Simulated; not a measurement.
Theory: DFT PBE, scalar-relativistic, plane waves, PAW. Settings: cutoff 420 eV, Γ-centred meshes spaced at most about 0.3 Å⁻¹, and about 0.25 Å⁻¹ or finer for metals (2π included), Gaussian smearing. No spin polarisation.

All energies are static (0 K, no zero-point motion).

Compare these two cells of Ga₃F, each relaxed at this level.

1.

Space group P6_3/mcm (No. 193). a = 5.449 Å, b = 5.449 Å, c = 5.454 Å, α = 90.00°, β = 90.00°, γ = 120.00°
```tsv
atom	site	symmetry	x	y	z
Ga	6g	m2m	0.3952	0.0000	0.2500
F	2b	-3.m	0.0000	0.0000	0.0000
```

2.

Space group Fm-3m (No. 225). a = 6.417 Å, b = 6.417 Å, c = 6.417 Å, α = 90.00°, β = 90.00°, γ = 90.00°
```json
{"atom": "Ga", "site": "8c", "symmetry": "-43m", "x": "0.2500", "y": "0.7500", "z": "0.7500"}
{"atom": "Ga", "site": "4a", "symmetry": "m-3m", "x": "0.0000", "y": "0.0000", "z": "0.0000"}
{"atom": "F", "site": "4b", "symmetry": "m-3m", "x": "0.5000", "y": "0.0000", "z": "0.0000"}
```

Question: Which is lower in energy, and by how much?

Answer: Cell 1 is lower, by 17 meV/atom. Cell 1 has space group P6_3/mcm (No. 193), 17.5 Å³/atom and no gap on its mesh; cell 2 has space group Fm-3m (No. 225), 16.5 Å³/atom and no gap. Counting Ga atoms around F (those within 1.25 times the shortest such distance or 1.15 times the sum of covalent radii, 1.27 where that leaves under three; a plus sign parts nearer from farther groups; the shortest distance is added where it exceeds 1.18 times the sum of covalent radii), cell 1 has F 6 from 2.5 Å and cell 2 has F 8+6 from 2.8 Å. The lower one is the more open, so pressure narrows the difference. Both come from invented guesses. The lowest form computed isn't among them: it has space group Im-3m (No. 229), 17.3 Å³/atom and lies 144 meV/atom below the best shown.

For metals, differences of a few meV/atom aren't resolved. Cells relaxed within their symmetry can be saddle points. Some candidate types were left out of the draw beforehand, so a known form may be missing.
